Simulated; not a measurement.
## Density of states of ZrSi

```
Zr Si
1.0
     0.00000    2.69847    2.69847
     2.69847    0.00000    2.69847
     2.69847    2.69847    0.00000
Zr Si
1 1
Direct
  0.00000 0.00000 0.00000
  0.50000 0.50000 0.50000
```

The cell was built from the rocksalt type and relaxed in the same program, and has space group Fm-3m; it needn't be a known or the stable phase.

All numbers below come from DFT, PBE, all-electron LAPW, scalar-relativistic.

Sampling and basis: a Γ-centred 11×11×11 k mesh, Fermi–Dirac smearing of 0.03 eV, basis error target 0.5 meV/atom, no spin polarisation.

States per eV and cell, averaged over 0.4 eV, from -9.4 to 1.6 eV, with energies (bin centres) from the Fermi level; empty bins are left out. The partial columns, the largest 5 alone, are projections on Löwdin-orthogonalised atomic shells (those that the program's projection atoms carry: the occupied ones and, for some elements, an empty d or f shell; other empty shells have no column), summed over atoms of an element. Weights on diffuse s and p shells depend on that basis and aren't pure angular character.

```tsv
E (eV)	total	Zr 4d	Si 3p	Si 3s	Zr 5s	Zr 4p
-9.3	0.10	0.00	0.00	0.04	0.05	0.00
-8.9	0.21	0.00	0.01	0.09	0.10	0.00
-8.5	0.31	0.01	0.02	0.14	0.12	0.00
-8.1	0.44	0.03	0.04	0.23	0.13	0.01
-7.7	0.83	0.14	0.05	0.46	0.15	0.01
-7.3	1.60	0.40	0.05	0.98	0.13	0.02
-6.9	1.51	0.34	0.03	1.07	0.04	0.03
-4.5	0.19	0.06	0.09	0.01	0.02	0.00
-4.1	0.49	0.15	0.25	0.02	0.05	0.00
-3.7	0.99	0.32	0.51	0.04	0.09	0.01
-3.3	1.29	0.42	0.70	0.05	0.09	0.02
-2.9	1.28	0.35	0.80	0.04	0.05	0.03
-2.5	1.72	0.70	0.92	0.03	0.01	0.04
-2.1	2.54	1.42	1.03	0.03	0.01	0.02
-1.7	3.13	1.76	1.30	0.02	0.02	0.02
-1.3	1.55	0.87	0.64	0.01	0.01	0.01
-0.9	0.95	0.53	0.39	0.01	0.00	0.01
-0.5	0.62	0.34	0.26	0.00	0.00	0.00
-0.1	0.33	0.18	0.13	0.00	0.00	0.00
0.3	0.73	0.44	0.25	0.01	0.00	0.01
0.7	1.05	0.71	0.27	0.01	0.01	0.00
1.1	1.18	0.89	0.20	0.02	0.02	0.00
1.5	1.30	1.04	0.15	0.02	0.03	0.00
```

Q: Which of the resolved shells contributes most within 0.3 eV of the Fermi level?

A: Zr 4d, with 59 % of all states there; Si 3p follows with 38 %.

Q: Where is the centre of the filled Zr 4d states between -14 eV and the top of the filled states?

A: -2.61 eV from the Fermi level.

Timing: the run behind this (2 atoms in its input) took 10 s of wall time on one thread (processor not recorded). The program was a development build.
